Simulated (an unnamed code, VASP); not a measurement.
BiS: VASP beside the unnamed code

```
CELL_PARAMETERS angstrom
4.00294 0.00000 0.00000
0.00000 4.00294 0.00000
0.00000 0.00000 4.00294
ATOMIC_POSITIONS crystal
Bi 0.50000 0.50000 0.50000
S 0.00000 0.00000 0.00000
```

The cell was built by a generator and needn't be a form met in nature.

Alike in both runs: task relaxation of cell and atoms; functional RPBE; k mesh 7 × 7 × 7; occupations fermi-dirac, width 0.05 eV; no spin polarisation.

|  | VASP | unnamed code |
| --- | --- | --- |
| version | VASP 6.6.1 | unnamed code |
| potentials or method | VASP PAW PBE potentials, release 64 (Bi_d, S) | unnamed-code PAW |
| plane-wave cutoff (eV) | 600 | 420 |
| valence electrons in the cell | 21 | 21 |

```csv
,VASP,unnamed code,unnamed code less VASP
"gap on the k mesh at the Fermi level, each at its own relaxed structure (eV)",none,none,-
relaxed volume (Å³/atom),23.86,23.88,+0.023
relaxed cell length with the largest relative difference (Å),3.627,3.628,+0.0011
energy change over the relaxation (meV/atom),-331,-329,+1.2
```

A gap of «none» marks a metal or a gap that the smearing closes.

Caveats: the volume moved by over 15 %; spin-orbit coupling is left out, which moves the levels of the heavy elements; the PAW data sets were made with another functional, which shifts forces and pressure a little (VASP); the plane-wave basis is chosen anew once the cell has moved, so the energies of steps on either side of that aren't comparable (unnamed code); the PAW data sets come from PBE, with cores solved anew for the run's functional, which leaves a small shift of forces and pressure (unnamed code).

Time and hardware:

- unnamed code: 5.7 s of wall time on 2 threads of an Arm Neoverse V1, started by `dft run input.yaml --threads 2 --pin off --max-ram 5632MiB --backend cpu --events-out ev --progress --plain --runs-dir out`.

Each time is that of a single run on a host shared with other jobs, which can slow it. The unnamed code's time covers its whole relaxation, of 6 steps. The unnamed code was a development build. These times show the scale of the cost.
